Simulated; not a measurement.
Theory: DFT PBE, scalar-relativistic, plane waves, PAW. Cutoff 420 eV, Γ-centred meshes of about 0.25 Å⁻¹ or finer for metals and 0.3 Å⁻¹ for insulators (2π included), Gaussian smearing. No spin polarisation.

A search over trial structures of Li2AlO2 gave this relaxed cell.

```cif
data_structure
_symmetry_space_group_name_H-M 'P-3m1'
_symmetry_Int_Tables_number 164
_cell_length_a 2.8336
_cell_length_b 2.8336
_cell_length_c 7.4710
_cell_angle_alpha 90.000
_cell_angle_beta 90.000
_cell_angle_gamma 120.000
_cell_volume 51.95
loop_
_atom_site_label
_atom_site_type_symbol
_atom_site_symmetry_multiplicity
_atom_site_Wyckoff_symbol
_atom_site_fract_x
_atom_site_fract_y
_atom_site_fract_z
_atom_site_occupancy
Li1 Li 2 d 0.66667 0.33333 0.32117 1
Al1 Al 1 a 0.00000 0.00000 0.00000 1
O1 O 2 d 0.33333 0.66667 0.13748 1
```

Problem. Is this structure dynamically stable?

Solution. As far as tested, yes. The phonons on a 3×3×1 q mesh of the computed 5-atom cell show no imaginary mode. (Phonon run: 12×12×4 k mesh, Gaussian smearing of 0.10 eV.) After random moves of the atoms it relaxes back. The optical modes at Γ run from 157 to 684 cm⁻¹, and the highest mode on the mesh lies at 693 cm⁻¹. Around Li lie 3 O at 2.14 Å; around Al lie 6 O at 1.93 Å; O has 3 Al at 1.93 Å and 3 Li at 2.14 Å. The phonon run warned that its eigensolver hadn't fully converged.

An odd number of electrons in the primitive cell allows no gap without spin; a larger cell or a magnetic state could open one. Phonons of metals hang on the k mesh and the smearing.

Wall time of the runs, where recorded: PBE cell relaxation (5 atoms), 33 s on one thread; PBE phonon run, 3.4 min on 3 threads. They ran on Intel Xeon at 2.5 GHz (Skylake/Cascade Lake). Launch command of the longer: `dft run input.yaml --threads 3 --pin off --max-ram 7680MiB --backend cpu --events-out ev --progress --plain --runs-dir out`. Each time covers all that its run computed. The hosts were shared, so the times are rough. The program was a development build.
